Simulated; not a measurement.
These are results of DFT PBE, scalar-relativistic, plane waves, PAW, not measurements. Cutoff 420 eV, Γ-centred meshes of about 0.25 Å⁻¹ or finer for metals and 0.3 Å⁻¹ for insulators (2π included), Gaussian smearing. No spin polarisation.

Relaxed forms of SiBr5:

Cell 1.

Space group P-3m1 (No. 164). a = 8.629 Å, b = 8.629 Å, c = 10.957 Å, α = 90.00°, β = 90.00°, γ = 120.00°
| atom | site | symmetry | x | y | z |
| --- | --- | --- | --- | --- | --- |
| Si | 2d | 3m. | 0.6667 | 0.3333 | 0.2732 |
| Br | 2c | 3m. | 0.0000 | 0.0000 | 0.1052 |
| Br | 6i | .m. | 0.5272 | 0.4728 | 0.2052 |
| Br | 2d | 3m. | 0.6667 | 0.3333 | 0.4750 |

Cell 2.

Space group P-43m (No. 215). a = 6.467 Å, b = 6.467 Å, c = 6.467 Å, α = 90.00°, β = 90.00°, γ = 90.00°
| atom | site | symmetry | x | y | z |
| --- | --- | --- | --- | --- | --- |
| Si | 1a | -43m | 0.0000 | 0.0000 | 0.0000 |
| Br | 4e | .3m | 0.8015 | 0.8015 | 0.1985 |
| Br | 1b | -43m | 0.5000 | 0.5000 | 0.5000 |

Q: Order them by Kohn–Sham gap, widest first, and say which is lowest in energy.

A: Gaps on the mesh: 2.14 eV for cell 1, none for cell 2. Lowest in energy is cell 1; cell 2 lies 200 meV/atom higher. The lowest form also has the widest gap. Counting Br atoms around Si (those within 1.25 times the shortest such distance or 1.15 times the sum of covalent radii, 1.27 where that leaves under three): cell 1 (P-3m1, 58.9 Å³/atom) has Si 4 and Br–Br pairs (shortest 2.31 Å); cell 2 (P-43m, 45.1 Å³/atom) has Si 4.

Gaps are read on each cell's k mesh and can be smaller between its points; Kohn–Sham gaps at this level usually fall short of measured ones, and a small gap can close altogether. Weakly bound directions are ill-defined at this level, which has no dispersion term (P-3m1, P-43m), and this can change margins and order among such cells. In P-43m an odd number of electrons in the primitive cell allows no gap without spin; a larger cell or a magnetic state could open one. Cells relaxed within their symmetry can be saddle points. Some types were kept out of the candidates beforehand, so the set may lack a known form.

Neither cell contains five-valent silicon. Both hold tetrahedral SiBr4 molecules, and what separates them is the state of the surplus bromine. In P-3m1 it is paired at 2.31 Å, essentially the bond length of molecular Br2, so this form is best read as a cocrystal of SiBr4 and Br2. In P-43m the extra bromine sits alone between the molecules, as an atom with an incomplete 4p shell.

Forming the Br–Br σ bond accounts for most of the energy difference and also for the gap. Pairing leaves the bromine lone-pair levels filled and the σ* level empty, whereas the isolated atom leaves a hole in its p-derived bands. The lowest empty states in P-3m1 are therefore probably Br2 σ* in character. The margin of 200 meV/atom is probably too large, since an open-shell bromine atom would gain exchange energy from spin polarisation while the closed-shell molecules would not. The ordering doesn't show whether the cocrystal is stable against separation into solid SiBr4 and bromine.

Of two of the runs behind this (PBE cell relaxation; inputs of 6 to 12 atoms), the shorter needed 59 s of wall time and the longer 4.2 min, on one thread of Intel Xeon at 2.5 GHz (Skylake/Cascade Lake). Launch command: `dft run input.yaml --threads 1 --pin off --max-ram 2560MiB --backend cpu --events-out ev --progress --plain --runs-dir out`. The hosts were shared, and the program was a development build.
